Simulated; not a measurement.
## Zn3CdS4: rattling a relaxed structure

It was reached by relaxing an invented guess, and it needn't be the stable form of this composition.

Theory: DFT PBE, scalar-relativistic, plane waves, PAW. Cutoff 420 eV; k points 8×8×8 on the computed 8-atom cell (Γ-centred); Gaussian smearing, width 0.02 eV; no spin polarisation.

The cell below (8 atoms, space group I-42m (No. 121)) is relaxed within its symmetry.

```xyz
8
Lattice="-2.7842 2.7842 5.5441 2.7842 -2.7842 5.5441 2.7842 2.7842 -5.5441" Properties=species:S:1:pos:R:3 pbc="T T T"
Zn    0.0000    2.7842    2.7720
Zn    0.0000    0.0000    5.5441
Zn    2.7842    0.0000    2.7720
Cd    0.0000    0.0000    0.0000
S    -1.3107    1.3107    7.0001
S     1.3107    1.3107    4.0880
S     1.3107   -1.3107    7.0001
S     1.4734    1.4734   -1.4561
```

For the test it was strained at random (σ = 1.5 % a component), the atoms were moved at random (σ = 0.10 Å), and all was relaxed again on a coarse 4×4×4 mesh (in the run’s order of axes) with 0.10 eV smearing, with no symmetry imposed.

Task: Does it come back?

Result: It returns, within 1 meV/atom of the unmoved cell on that mesh and with the same symmetry when read at 0.1 Å (P1 at 0.01 Å, so small strains and shifts remain). So it is stable against the distortions that fit this cell and that this random move excites. Modes that don't fit the cell aren't tested.

Wall-clock times with 8 atoms in the input, where recorded: PBE single point, 1.7 s; PBE cell relaxation (2 runs), 19 to 26 s each. They ran on 4 threads of Intel Xeon Platinum 8375C (Ice Lake). The times give a sense of scale, and aren't a controlled comparison. The hosts were shared, so the times are rough. The program was a development build.
